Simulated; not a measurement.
Suppose Hf₃TiO₃ takes space group Pm-3m (No. 221), with Hf on 3c; Ti on 1a; O on 3d.

Computed with DFT PBE, scalar-relativistic, plane waves, PAW. Cutoff 420 eV, Γ-centred mesh, Gaussian smearing, no spin polarisation.

Formation energies are uncorrected and refer to the elements' standard structures at the same level (O₂ as a molecule).

Problem. Which cell and coordinates does it relax to?

Solution.

Space group Pm-3m (No. 221). a = 4.481 Å, b = 4.481 Å, c = 4.481 Å, α = 90.00°, β = 90.00°, γ = 90.00°
| atom | site | symmetry | x | y | z |
| --- | --- | --- | --- | --- | --- |
| Hf | 3c | 4/mm.m | 0.0000 | 0.5000 | 0.5000 |
| Ti | 1a | m-3m | 0.0000 | 0.0000 | 0.0000 |
| O | 3d | 4/mm.m | 0.5000 | 0.0000 | 0.0000 |

Hf is surrounded by 4 O at 2.24 Å, 4 Ti at 3.17 Å and 8 Hf at 3.17 Å; around Ti lie 6 O at 2.24 Å and 12 Hf at 3.17 Å; O has 2 Ti at 2.24 Å and 4 Hf at 2.24 Å.

Problem. Where does its energy lie, and is it a metal?

Solution. The formation energy is −1.95 eV/atom and the gap on the 8×8×8 mesh of the 7-atom cell is 0 eV (a metal).

The last run used Gaussian smearing of 0.10 eV. Spin–orbit coupling, which can matter for Hf, is left out. Symmetry constrained the relaxation, so the result can be a saddle point. Another cell of the same search, in P4mm, lies 85 meV/atom lower, so this cell isn't the stable form at this level.

Timing: 3 of the runs behind this (PBE cell relaxation; inputs of 7 atoms) took 94 s to 5.9 min of wall time each, on one thread of Intel Xeon at 2.5 GHz (Skylake/Cascade Lake). Launch command: `dft run input.yaml --threads 1 --pin off --max-ram 2560MiB --backend cpu --events-out ev --progress --plain --runs-dir out`. The hosts were shared with other jobs. The program was a development build.
